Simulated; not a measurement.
Hf2CS2 (MXene monolayer) at its r2SCAN geometry, run at 2 levels of theory. These are computed values for a spin-unpolarised cell that may be hypothetical; none is a measurement.

The LDA input:
```yaml
crystal:
  lattice:
    - [3.447036343, 0.0, 0.0]
    - [-1.7235181715, 2.9852210408, 0.0]
    - [0.0, 0.0, 35.3096330342]
  atoms:
    - { symbol: C, position: [0.0, 0.0, 0.283208834] }
    - { symbol: Hf, position: [0.3333333333, 0.6666666667, 0.3206901914] }
    - { symbol: Hf, position: [0.6666666667, 0.3333333333, 0.2457274765] }
    - { symbol: S, position: [0.6666666667, 0.3333333333, 0.3637853693] }
    - { symbol: S, position: [0.3333333333, 0.6666666667, 0.2026322987] }
  periodic: [true, true, false]
kpoints:
  mp_grid: { grid: [12, 12, 1] }
  band_path:
    path: [[0.0, 0.0, 0.0], [0.5, 0.0, 0.0], [0.3333333333, 0.3333333333, 0.0]]
    npoints: 1
hamiltonian:
  xc: lda
scf:
  occupations: { method: fermi_dirac, width: 0.02 }
  n_extra_bands: 5
output:
  forces: true
  stress: true
  eigenvalues: true
```

Main results, then, where recorded, the levels near the gap in eV from the Fermi energy (columns number the bands from 0), one row a point of the path (Γ, M, K):
```
Crystal: 5 atoms, lattice volume = 363.342 Å³
Symmetry: 12 space group operations
Space group: P-3m1 (ITA 164)
```
```
Basis set: ecut = 420 eV, 7067 PW (Γ)
k-points: 19 of 144
SCF converged after 8 iterations
Free energy (F): -32941.907949 eV
Internal energy: -32941.907137 eV  (E = F + TS)
E sigma→0 (E₀):  -32941.907543 eV
Entropy (-TS):   -0.000811 eV (-0.162 meV/atom)
Fermi energy:    -6.411564 eV
--- Forces (eV/Å), atoms counted from 1 ---
  atom   1  C       0.00000      0.00000      0.00000
  atom   2  Hf      0.00000      0.00000    -0.38014
  atom   3  Hf      0.00000      0.00000      0.38014
  atom   4  S       0.00000      0.00000    -0.26502
  atom   5  S       0.00000      0.00000      0.26502
--- 2D stress c σ (N/m, compression-positive) ---
       -6.725710       0.000000       0.000000
        0.000000      -6.725710       0.000000
        0.000000       0.000000       0.000000
  P = ½ c Tr σ = -6.7257 N/m
```
```tsv
band_29	band_30	band_31	band_32	band_33	band_34	band_35	band_36
-1.337	-1.337	-0.399	0.529	0.529	1.562	1.562	1.976
-2.539	-2.533	-1.643	-1.013	-0.578	-0.085	2.742	4.524
-2.361	-2.361	-2.002	-1.962	-1.962	2.858	2.858	2.980
```

LDA gives no gap: the lowest nominally empty band dips 0.61 eV below the top of the last filled one (its bottom at M, the top at Γ), so the cell is a metal or semimetal at this level.

r2SCAN. Against the first input these blocks differ (the band path and keys that only write files left aside):
```yaml
hamiltonian:
  xc: r2scan
```

```
Basis set: ecut = 500 eV, 9285 PW (Γ)
k-points: 19 of 144
SCF converged after 8 iterations
Free energy (F): -33536.426718 eV
Internal energy: -33536.424895 eV  (E = F + TS)
E sigma→0 (E₀):  -33536.425806 eV
Entropy (-TS):   -0.001823 eV (-0.365 meV/atom)
Fermi energy:    -6.282331 eV
--- Forces (eV/Å), atoms counted from 1 ---
  atom   1  C       0.00000      0.00000      0.00000
  atom   2  Hf      0.00000      0.00000    -0.00180
  atom   3  Hf      0.00000      0.00000      0.00180
  atom   4  S       0.00000      0.00000      0.00129
  atom   5  S       0.00000      0.00000    -0.00129
--- 2D stress c σ (N/m, compression-positive) ---
        0.000747       0.000000       0.000000
        0.000000       0.000747       0.000000
        0.000000       0.000000       0.000000
  P = ½ c Tr σ = 0.0007 N/m
```
```tsv
band_29	band_30	band_31	band_32	band_33	band_34	band_35	band_36
-1.611	-1.611	-0.597	0.316	0.316	1.723	1.723	2.164
-2.827	-2.814	-1.948	-1.284	-0.857	-0.026	2.989	4.804
-2.662	-2.662	-2.295	-2.277	-2.277	3.085	3.085	3.202
```

r2SCAN gives no gap: the lowest nominally empty band dips 0.34 eV below the top of the last filled one (its bottom at M, the top at Γ), so the cell is a metal or semimetal at this level. The mean stress is close to zero (0.00 N/m).

Totals of different functionals can't be compared.

Spin-orbit coupling is left out, which matters wherever the heavy atoms make up the band edges.

Timing: 5 timed runs behind this (inputs of 5 atoms) took 6.7 to 74 s of wall time each (median 17 s), on 4 threads of Intel Xeon at 2.8 GHz (Skylake/Cascade Lake). For example: LDA single point, 6.7 s; r2SCAN single point, 17 s; r2SCAN relaxation, 74 s. Launch command: `dft run input.yaml --threads 4 --pin off --max-ram 5529MiB --backend cpu --events-out ev --progress --plain --runs-dir out`. Each time covers all that its run computed. The hosts were shared, so the times are rough. The program was a development build.
